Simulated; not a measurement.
**Calculated gradients around a point defect for TiO2 with Bi replacing Ti**

Defect: Bi replacing Ti, cell charge -1, 48 atoms; a supercell of TiO2 (anatase type, I4_1/amd) built from an entry of the Crystallography Open Database (COD), with the ions relaxed around the defect (PBE).

Space group I-4m2 (No. 119); a = 7.5684, c = 19.0292 Å.

```csv
site,Wyckoff,site symmetry,x,y,z
Bi,2a,-4m2,0.0000,0.0000,0.0000
Ti2,8h,..2,0.2472,0.2528,0.7500
Ti4,4f,2mm.,0.5000,0.0000,0.9973
Ti7,2b,-4m2,0.0000,0.0000,0.5000
Ti9,8i,.m.,0.0000,0.2531,0.1330
Ti10,8i,.m.,0.2492,0.5000,0.8754
O17,4e,2mm.,0.0000,0.0000,0.1208
O18,16j,1,0.2475,0.2536,0.8532
O20,4f,2mm.,0.5000,0.0000,0.1020
O22,4f,2mm.,0.0000,0.5000,0.1187
O23,4e,2mm.,0.0000,0.0000,0.6045
O25,8i,.m.,0.0000,0.2489,0.2354
O26,8i,.m.,0.2510,0.5000,0.9794
O28,8i,.m.,0.5000,0.2470,0.2300
O29,8i,.m.,0.7718,0.5000,0.4680
```

One atom of each set is listed; the run and its k-mesh use a cell of 48 atoms with edges of 10.92, 10.92, 10.92 Å.

Method: Kohn–Sham DFT, r2SCAN, plane waves and PAW, scalar-relativistic, 500 eV cutoff, Γ-centred 4×4×4 k-points, Fermi–Dirac smearing 0.01 eV, cell charge -1.

V_zz is the principal component of the electric field gradient with the largest magnitude, η = (V_xx − V_yy)/V_zz and C_Q = eQV_zz/h.

Moments used: Q(209Bi) = -516.0 mb; Q(17O) = -25.58 mb; Q(47Ti) = 302.0 mb.

The last gradient column comes from a run on the pure host: its own cell of 6 atoms at the same lattice, r2SCAN, 12×12×12 k-points, ions relaxed with PBE. Small differences can come from the two k-meshes.

(1) What gradients do the nuclei at and around the defect feel?

## Answers

(1) The run is not spin-polarised.

```tsv
site	atoms alike	distance (Å)	to the next image (Å)	V_zz (10²¹ V/m²)	η	C_Q (MHz)	V_zz (η) in the pure host
Bi	1	0.00	7.57	7.67	0.00	-95.7	Ti 1.26 (0.00)
O29	4	2.14	5.55	2.61	0.06	-1.61	1.92 (0.65)
O17	2	2.30	7.91	-2.98	0.19	1.85	1.92 (0.65)
Ti9	4	3.17	6.19	-3.00	0.41	-21.9	1.26 (0.00)
Ti4	2	3.78	3.78	-8.31	0.47	-60.7	1.26 (0.00)
O18	8	3.87	6.57	2.06	0.90	-1.27	1.92 (0.65)
O26	4	4.25	4.25	1.92	0.90	-1.19	1.92 (0.65)
O20	2	4.25	4.25	-2.34	0.68	1.45	1.92 (0.65)
O22	2	4.41	4.41	-0.87	0.78	0.536	1.92 (0.65)
Ti10	4	4.85	4.85	1.91	0.93	13.9	1.26 (0.00)
O25	4	4.86	6.58	2.84	0.70	-1.76	1.92 (0.65)
Ti7	1	5.35	5.35	1.92	0.00	14.0	1.26 (0.00)
Ti2	4	5.46	5.46	1.62	0.21	11.8	1.26 (0.00)
O23	2	5.71	5.71	2.06	0.73	-1.27	1.92 (0.65)
```

The nearest sites are listed, then the nearest (where missing) and the farthest of each element: 14 of 15 sites, with |V_zz| up to 1.50 on the others.

Against the pure host, among the host's own atoms, the gradient tensor moves most on Ti4 at 3.78 Å, by 7.68 along its most changed direction (V_zz from 1.26 to -8.31, now along another axis); on O23, the farthest listed (5.71 Å), it moves by 0.19. On O17, Ti9, Ti4, O20 and O22 the largest value lies along another axis than in the host, so the two V_zz can't be compared directly.

The impurity has 6 O at 2.14–2.30 Å.

The defect repeats with the cell of 48 atoms, so it feels its images. Ti4, O26, O20, O22, Ti10, Ti7 and Ti2 and others lie about as near to a second image as to the first, so V_zz and η there (zeros too) aren't those beside a lone defect. The relaxation keeps the site symmetry -4m2 of the start, so the impurity can't leave its site; a start off the site could end lower. A uniform background compensates the cell's charge. Spin–orbit coupling is left out, which by the program's warning shifts gradients at and beside heavy atoms such as Bi by some per cent, and by up to a factor of two. With a gap of 0.7 eV on this mesh, small gradients can still move by 0.1 × 10²¹ V/m² or more as the k-mesh gets denser. The cell keeps the host's lattice, and with the defect in it the r2SCAN pressure is 7 GPa (in a charged cell this depends on the convention for the mean potential). Where η is near 1 the sign of V_zz means little.

The run took 95 s of wall time (6 min of CPU time) and 5.5 GiB at its peak, on 4 threads of Intel Xeon 6975P-C (Granite Rapids) (x86_64; 32 cores open to the job, memory cap 8.0 GiB, no GPU), a shared host with a load of 0.3 a core.
